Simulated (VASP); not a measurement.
Runs of VASP 6.6.1 on TcS2. It takes space group C2/m (No. 12, monoclinic). The conventional cell has a = 6.283 Å, b = 3.852 Å, c = 4.430 Å, α = 90.00°, β = 90.04°, γ = 90.00°. Tc (site symmetry 2/m) is surrounded by 6 S at 2.34 to 2.60 Å. S (site symmetry m) is surrounded by 3 Tc at 2.34 to 2.60 Å. The cell comes from a database or a generator and needn't be the stable form of this composition.

```csv
level,spin,U,fixed moment (μB),gap on the mesh (eV),pressure (GPa),moment (μB),largest force (eV/Å)
PBE+U,"collinear, ferromagnetic start",Tc d U = 8 eV,-,none,(a),3.01,1.32
PBEsol,"collinear, random start",-,-,none,-10.0,1.88,1.38
PBEsol,"collinear, ferromagnetic start",-,-,none,-10.0,1.88,1.38
PBEsol,"collinear, ferromagnetic start",-,4,-,0.9,4.00,1.17
PBEsol+U,"collinear, random start",Tc d U = 8 eV,-,none,7.4,3.01,1.28
PBEsol+U,"collinear, ferromagnetic start",Tc d U = 8 eV,-,none,7.4,3.01,1.28
```

Alike in all rows: task single point; potentials or basis VASP PAW PBE potentials, release 64 (Tc_pv, S); cell as given; k mesh 6 × 6 × 4; cutoff (eV) 520; smearing gaussian 0.05 eV.

Problem. Fill in the values left out.

Solution. (a) 12.5.

Caveats: the PAW data sets were made with another functional, which shifts forces and pressure a little (some runs); forces of over 1 eV/Å show positions far from the minimum, so gaps and moduli don't describe the material at rest (some runs); the moment is held away from its start (some runs); the total moment is fixed, so each spin has its own Fermi level (some runs).

A k mesh can miss the band edges, and the runs leave out spin-orbit coupling on Tc.

A gap of «none» marks a metal or a gap under the smearing width.

Wall times with 3 atoms in the input: PBEsol+U single point (2 runs), 49 to 65 s each; PBEsol single point (3 runs), 63 s to 2.2 min each; PBE+U single point, 1.8 min. They ran on one MPI rank of Intel Xeon 6975P-C (Granite Rapids). Launch command: `mpirun -np 1 vasp_std > vasp.out`. This isn't a like-for-like benchmark. The hosts were shared, so the times are rough.
